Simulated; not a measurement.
**What a trial cell of Bi2TeO4 relaxes into**

Method: DFT PBE, scalar-relativistic, plane waves, PAW. Cutoff 420 eV, Γ-centred k mesh, Gaussian smearing, no spin polarisation in the final step.

Bi2TeO4 was placed on the sites of a reported K2PdBr4 cell (P4/mmm, No. 123), with Te in place of Pd, Bi in place of K, O in place of Br, at a guessed volume.

```yaml
crystal:
  lattice:
    - [6.26444, 0.00000, 0.00000]
    - [0.00000, 6.26444, 0.00000]
    - [0.00000, 0.00000, 3.64334]
  atoms:
    - { symbol: Bi, position: [0.50000, 0.00000, 0.50000] }
    - { symbol: Bi, position: [0.00000, 0.50000, 0.50000] }
    - { symbol: Te, position: [0.00000, 0.00000, 0.00000] }
    - { symbol: O, position: [0.23323, 0.23323, 0.00000] }
    - { symbol: O, position: [0.76677, 0.23323, 0.00000] }
    - { symbol: O, position: [0.76677, 0.76677, 0.00000] }
    - { symbol: O, position: [0.23323, 0.76677, 0.00000] }
```

Cell and atoms relax at zero pressure; the relaxation can't lower the symmetry of the start. After a coarse first stage the cell is made exact in the group found at 0.06 Å.

Formation energies are uncorrected and refer to the elements' standard structures at the same level (O₂ as a molecule).

Problem. Which crystal results?

Solution. It keeps P4/mmm (No. 123). Conventional cell: a = 6.079 Å, c = 3.212 Å. Bi is coordinated by 8 O at 2.68 Å, 2 Bi at 3.21 Å and 4 Te at 3.44 Å; Te has 4 O at 2.16 Å; O is coordinated by 1 Te at 2.16 Å.

```
Bi Te O
1.0
     6.07867    0.00000    0.00000
     0.00000    6.07867    0.00000
     0.00000    0.00000    3.21152
Bi Te O
2 1 4
Direct
  0.50000 0.00000 0.50000
  0.00000 0.50000 0.50000
  0.00000 0.00000 0.00000
  0.25147 0.25147 0.00000
  0.74853 0.25147 0.00000
  0.74853 0.74853 0.00000
  0.25147 0.74853 0.00000
```

Problem. What are its volume, energy, density and gap?

Solution. The volume per atom is 16.95 Å³ and the density is 8.53 g/cm³. The energy over the elements is -0.52 eV/atom. The gap on the 6×6×12 mesh is 0 eV (a metal).

The final run used a 6×6×12 mesh on its 7-atom cell and 0.10 eV smearing. For metals, differences of a few meV/atom aren't resolved. Spin–orbit coupling is left out. A structure relaxed within its symmetry needn't be a true minimum.

Cost: 3 runs of about 4.4 core-minutes in all, on Arm Neoverse V2 (shared hosts).